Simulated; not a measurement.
A plane-wave DFT run (scalar-relativistic PAW potentials unless the input names others): input and command.

```yaml
crystal:
  lattice:
    - [4.6993242861, 0.0, 0.0]
    - [-2.349662143, 4.0697342124, 0.0]
    - [0.0, 0.0, 15.39424922]
  atoms:
    - { symbol: Hg, position: [0.0, 0.0, -0.0002416439] }
    - { symbol: Te, position: [0.0, 0.0, 0.1877445011] }
    - { symbol: Hg, position: [0.3333333333, 0.6666666667, 0.2502488884] }
    - { symbol: Te, position: [0.3333333333, 0.6666666667, 0.4372482544] }
    - { symbol: Hg, position: [0.6666666667, 0.3333333333, 0.4997583561] }
    - { symbol: Te, position: [0.6666666667, 0.3333333333, 0.6877445011] }
    - { symbol: Hg, position: [0.3333333333, 0.6666666667, 0.7502488884] }
    - { symbol: Te, position: [0.3333333333, 0.6666666667, 0.9372482544] }
basis:
  ecutwfc: 420
kpoints:
  mp_grid: { grid: [12, 12, 3] }
hamiltonian:
  xc: pbe
  hubbard: { sites: [{ species: Hg, l: p, u_eff: 20.0 }] }
scf:
  occupations: { method: gaussian, width: 0.1 }
  max_iter: 80
output:
  forces: true
  eigenvalues: true
  stress: true
```

```bash
dft run input.yaml --threads 1 --pin off --max-ram 2560MiB --backend cpu --events-out ev --progress --plain --runs-dir out
```

Abridged log:
```
Hg: projections on atomic orbitals take those of the free atom [Kr 4d10 4f14] 5s2 5p6 5d10 6s2, of charge +0.00 (hamiltonian.pseudopotentials.projection_atoms); the dataset's partial waves leave at most 1.0e-4 of an orbital's norm unspanned inside its sphere
Hg: the file doesn't list 6p, so it is added from the neutral free atom; the dataset's partial waves leave at most 2.0e-4 of an orbital's norm unspanned inside its sphere
Te: projections on atomic orbitals take those of the free atom [Kr] 4d10 5s2 5p4, of charge +0.00 (hamiltonian.pseudopotentials.projection_atoms); the dataset's partial waves leave at most 7.8e-6 of an orbital's norm unspanned inside its sphere
Pseudopotentials: kind: paw
Pseudopotential: Hg, paw, valence charge 20, recommended cutoff 420 eV (normal)
Pseudopotential: Te, paw, valence charge 16, recommended cutoff 420 eV (normal)
Functional definition: PBE
Crystal: 8 atoms, lattice volume = 294.415 Å³
Basis set: ecut = 420 eV, 5745 PW (Γ), exchange–correlation on 64×64×216 points (8 copies of the dense FFT grid, shifted against one another)
Bands: 87, of which v1, the nominal top of the filled ones, is band 72 counted from 1 (71 counted from 0)
Symmetry: 12 space group operations
Space group: P63mc (ITA 186), of the structure as read, at distance tolerance 6.7e-5 Å
k-points: 38 of 432 (time reversal used)
Initial density: superposition of atomic densities (chi_scale 0.1, normalization cell, long waves of neutral atoms under a Hubbard term (reshape's long-wave potential 0.00 eV rms, cloud 2.70 Å wide))
Initial wavefunctions: pseudopotential atomic-orbital guess
Functional: x = pbe(κ = 0.804, μ = 0.21951497), c = pbe(β = 0.06672455)
SCF iter   1: F=—  HF=-83149.105312 eV  |F-HF|=—  |Δ(HF+E_count)|=         —  Δρ=3.43e-2  dr2=8.47e0  ethr=3.10e-3  ⟨swp⟩=8.2  Hψ=13394  notcnv=0  defer=114
SCF iter   2: F=—  HF=-83147.176283 eV  |F-HF|=—  |Δ(HF+E_count)|=    1.93e0  Δρ=1.69e-2  dr2=1.90e0  ethr=3.10e-3  ⟨swp⟩=3.0  Hψ=5508  notcnv=0  defer=413
SCF iter   3: F=—  HF=-83146.928100 eV  |F-HF|=—  |Δ(HF+E_count)|=   2.48e-1  Δρ=3.13e-3  dr2=5.14e-2  ethr=1.32e-3  ⟨swp⟩=3.0  Hψ=5518  notcnv=0  defer=413
SCF iter   4: F=—  HF=-83146.978797 eV  |F-HF|=—  |Δ(HF+E_count)|=   5.07e-2  Δρ=1.35e-3  dr2=8.21e-3  ethr=3.57e-5  ⟨swp⟩=2.0  Hψ=4284  notcnv=0  defer=413
SCF iter   5: F=—  HF=-83146.987003 eV  |F-HF|=—  |Δ(HF+E_count)|=   8.21e-3  Δρ=5.05e-4  dr2=8.15e-4  ethr=5.70e-6  ⟨swp⟩=2.0  Hψ=4278  notcnv=0  defer=413
SCF iter   6: F=—  HF=-83146.987393 eV  |F-HF|=—  |Δ(HF+E_count)|=   3.90e-4  Δρ=1.07e-4  dr2=7.27e-5  ethr=5.66e-7  ⟨swp⟩=2.0  Hψ=5088  notcnv=0  defer=413
SCF iter   7: F=—  HF=-83146.987733 eV  |F-HF|=—  |Δ(HF+E_count)|=   3.40e-4  Δρ=3.93e-5  dr2=1.27e-5  ethr=5.05e-8  ⟨swp⟩=2.0  Hψ=5368  notcnv=0  defer=413
SCF iter   8: F=—  HF=-83146.987732 eV  |F-HF|=—  |Δ(HF+E_count)|=   8.66e-7  Δρ=1.45e-5  dr2=2.00e-6  ethr=8.82e-9  ⟨swp⟩=2.0  Hψ=4257  notcnv=0  defer=413
SCF iter   9: F=-83146.987733 eV  HF=-83146.987733 eV  |F-HF|=7.17e-8  |Δ(HF+E_count)|=   1.40e-7  Δρ=3.77e-6  dr2=8.93e-8  ethr=6.94e-11  ⟨swp⟩=14.3  Hψ=21215  notcnv=0
SCF 1 converged in 9 iterations: F = -83146.987733 eV  dr2 = 8.93e-8
SCF converged after 9 iterations
Free energy (F): -83146.987733 eV
Harris-Foulkes:  -83146.987733 eV  (|F-HF|=7.17e-8)
Internal energy: -83146.986962 eV  (E = F + TS)
E sigma→0 (E₀):  -83146.987347 eV
Entropy (-TS):   -0.000771 eV (-0.096 meV/atom)
Fermi energy:    8.482522 eV
--- Forces (eV/Å), atoms counted from 1 ---
  atom   1  Hg     0.00000000     0.00000000     0.05080153
  atom   2  Te     0.00000000     0.00000000    -0.01053664
  atom   3  Hg     0.00000000     0.00000000    -0.04900288
  atom   4  Te     0.00000000     0.00000000     0.00871831
  atom   5  Hg     0.00000000     0.00000000     0.05080153
  atom   6  Te     0.00000000     0.00000000    -0.01053664
  atom   7  Hg     0.00000000     0.00000000    -0.04900288
  atom   8  Te     0.00000000     0.00000000     0.00871831
--- Stress (GPa, compression-positive) ---
       14.118140       0.000000       0.000000
        0.000000      14.118140       0.000000
        0.000000       0.000000      13.975513
  P = ⅓ Tr σ = 14.0706 GPa (140.706 kbar)
Occupation matrices written to <dir>
```

Question: What is wrong with this input?

Answer: The fault is an enormous or negative U (hamiltonian.hubbard: not typed → {"sites": [{"species": "Hg", "l": "p", "u_eff": 20.0}]}, the first being the value of the sound run). Setting it back cures it. The run converged all the same, with an energy at zero smearing 3.5 eV/atom above the reference's (the Hamiltonian itself differs), pressure 14.07 GPa, largest force 0.051 eV/Å, no gap on the mesh, so convergence alone doesn't show that an input is right. A reference run on usual settings, whose relaxation ended at this geometry, converged, and the end of its own relaxation has pressure 0.00 GPa, largest force 0.003 eV/Å, no gap on the mesh.

It took 57 s on 1 thread of Intel(R) Xeon(R) 6975P-C (Granite Rapids), with other jobs on the host, peak memory 1.4 GiB.